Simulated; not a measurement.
## Structure search for Cs₃H

The calculation used DFT PBE, scalar-relativistic, plane waves, PAW. Settings: cutoff 420 eV, Γ-centred meshes spaced at most about 0.3 Å⁻¹, and about 0.25 Å⁻¹ or finer for metals (2π included), Gaussian smearing. No spin polarisation.

Energies over the elements count from the elements' standard structures at the same level (H₂ as a molecule), with no fitted energy shifts.

All energies are static (0 K, no zero-point motion). Only the structures computed here compete, so a lower one can exist. With hydrogen, zero-point motion can shift formation energies by some tens of meV/atom.

Invented guesses were relaxed alike, and ends that match in structure were merged. ΔE counts from the first row. Coordination counts Cs atoms around H (those within 1.25 times the shortest such distance or 1.15 times the sum of covalent radii; a plus sign parts nearer from farther groups; the shortest distance is added where it is long for a bond). The ends were matched against large subsets of the Crystallography Open Database and the Materials Project, so a missing match doesn't prove that a structure is unreported.

```
#                   reached from          type and space group  atoms  Å³/atom      coordination  ΔE (meV/atom)  gap on mesh (eV)  in databases
1                    random cell                 Pmmm (No. 47)      4     76.5               H 6              0              0.00      no match
2             Ta3Sn type (Pm-3n)          A15, Pm-3n (No. 223)      8     75.8   H 12 from 4.7 Å            306              0.00      no match
3  anti-BiF3 (D0_3) type (Fm-3m)  BiF3 (D0_3), Fm-3m (No. 225)      4     77.1  H 8+6 from 4.6 Å            322              0.00      no match
4                    random cell              I4/mmm (No. 139)      4     83.5    H 6 from 4.4 Å            344              0.00      no match
```

The lowest: Space group Pmmm (No. 47), orthorhombic, a = 5.038 Å, b = 6.498 Å, c = 9.343 Å. Cs on a site of symmetry mmm has 2 H at 3.25 Å, 8 Cs at 4.68 Å and 2 Cs at 5.04 Å; Cs on a site of symmetry mm2 has 2 H at 3.37 Å and 8 Cs at 4.47–5.04 Å; H is surrounded by 6 Cs at 3.25–3.37 Å. Its energy over the elements is +0.05 eV/atom. A positive value: parting into the elements would lower its energy. An observed structure of this formula, if there is one, may be missing.

Space group Pmmm (No. 47). a = 5.038 Å, b = 6.498 Å, c = 9.343 Å, α = 90.00°, β = 90.00°, γ = 90.00°
```
atom  site  symmetry       x       y       z
  Cs    1c       mmm  0.0000  0.0000  0.5000
  Cs    2t       mm2  0.5000  0.5000  0.2610
   H    1g       mmm  0.0000  0.5000  0.5000
```

The second: Space group Pm-3n (No. 223), cubic, a = 8.463 Å. Cs has 2 Cs at 4.23 Å, 4 H at 4.73 Å and 8 Cs at 5.18 Å; around H lie 12 Cs at 4.73 Å (long contacts). Counting Cs atoms around H, the first has H 6 and the second has H 12 from 4.7 Å. Cells relaxed within their symmetry can be saddle points. Some structure types and database cells were kept out of the candidates from the start, so a known form may be missing.
